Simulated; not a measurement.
# Notes on CsAgF3

```yaml
crystal:
  lattice:
    - [-3.19251, 3.19251, 4.25332]
    - [3.19251, -3.19251, 4.25332]
    - [3.19251, 3.19251, -4.25332]
  atoms:
    - { symbol: Ag, position: [0.50000, 0.00000, 0.50000] }
    - { symbol: Ag, position: [0.00000, 0.50000, 0.50000] }
    - { symbol: F, position: [0.75000, 0.25000, 0.50000] }
    - { symbol: F, position: [0.25000, 0.75000, 0.50000] }
    - { symbol: Cs, position: [0.25000, 0.25000, 0.00000] }
    - { symbol: Cs, position: [0.75000, 0.75000, 0.00000] }
    - { symbol: F, position: [0.73000, 0.23000, 0.96000] }
    - { symbol: F, position: [0.23000, 0.27000, 0.50000] }
    - { symbol: F, position: [0.27000, 0.77000, 0.04000] }
    - { symbol: F, position: [0.77000, 0.73000, 0.50000] }
```

Level: r2SCAN, no spin polarisation; 500 eV; 8×8×8 Γ-centred mesh; fermi-dirac occupations (width 0.1 eV); the program, fixed geometry.

Is the cell too large or too small?

The pressure is 1.5 GPa (compression positive), so with the atoms held at these fractions the cell would first expand. The principal stresses 1.0, 1.0, 2.4 GPa differ, so its shape would change too.

What is the formation energy?

-2.08 eV an atom against the elements' usual phases (free molecules for gases, crystals otherwise, with no correction for O₂ or N₂), so it is bound against them; other compounds may still compete. Relaxing would lower it.

How is the charge shared?

Bader charges in e: Cs +0.92, Ag +1.20, F -0.72 to -0.69. In the mean Ag gives up most and F takes most.

What happens at the Fermi level?

It is a metal, with about 1.9 states/eV a cell as the mean within 0.25 eV of the Fermi level, mostly Ag d (55 %) and F p (42 %).

Origin: a known structure type with other elements, at an estimated volume, so it need not be a known compound.

The run behind this (10 atoms in its input) took 2.7 min on one thread (processor not recorded). The program was a development build.
